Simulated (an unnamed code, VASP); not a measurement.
# SrTe: VASP beside the unnamed code

The input INCAR:

```
PREC = Accurate
ENCUT = 520
EDIFF = 1E-6
ISMEAR = -1
SIGMA = 0.02
LREAL = F
LASPH = T
NELM = 100
ALGO = Fast
ISIF = 2
LWAVE = F
LCHARG = F
GGA = PE
NBANDS = 15
```

KPOINTS

```
regular mesh
0
Gamma
  6 6 6
```

The input POSCAR:

```
SrTe
1.0
    4.0765558015      0.0322579475      0.0322579475
    0.0322579475      4.0765558015      0.0322579475
    0.0322579475      0.0322579475      4.0765558015
Sr Te
1 1
Direct
    0.0000000000      0.0000000000      0.0000000000
    0.5000000000      0.5000000000      0.5000000000
```

Input for the unnamed code:

```yaml
crystal:
  lattice:
    - [4.0765558015, 0.0322579475, 0.0322579475]
    - [0.0322579475, 4.0765558015, 0.0322579475]
    - [0.0322579475, 0.0322579475, 4.0765558015]
  atoms:
    - { symbol: Sr, position: [0.0, 0.0, 0.0] }
    - { symbol: Te, position: [0.5, 0.5, 0.5] }
kpoints:
  mp_grid: { grid: [6, 6, 6] }
  band_path:
    path: [[0.0, 0.0, 0.0], [0.0, 0.5, 0.0], [0.5, 0.5, 0.0], [0.5, 0.5, 0.5]]
    npoints: 1
hamiltonian:
  xc: pbe
scf:
  occupations: { method: fermi_dirac, width: 0.02 }
  n_extra_bands: 4
output:
  forces: true
  stress: true
  eigenvalues: true
```

Change from the starting cell: epitaxial_111 strain -0.9%.

Alike in both runs: task single point; functional PBE; k mesh 6 × 6 × 6; occupations fermi-dirac, width 0.02 eV; no spin polarisation.

|  | VASP | unnamed code |
| --- | --- | --- |
| version | VASP 6.6.1 | unnamed code |
| potentials or method | VASP PAW PBE potentials, release 64 (Sr_sv, Te) | plane waves, PAW |
| plane-wave cutoff (eV) | 520 | 420 |
| valence electrons in the cell | 16 | 26 |

VASP gave:

| Item | Value |
| --- | --- |
| pressure (GPa) | 0.4 |

Problem. Estimate the unnamed code's values.

Solution. Pressure (GPa): 0.3.

The two sets of potentials don't hold the same shells in valence.

Caveats: spin-orbit coupling is left out, which moves the levels of the heavy elements. A k mesh can miss the band edges.

Run times:

- unnamed code: 0.53 s of wall time on 4 threads (processor not recorded), started by `dft run input.yaml --threads 4 --pin off --max-ram 3686MiB --backend cpu --events-out ev --progress --plain --runs-dir out`.

Each time is that of a single run on a shared host, so it is rough. A time includes anything else that the run computed. The unnamed code was a development build. These times show the scale of the cost.
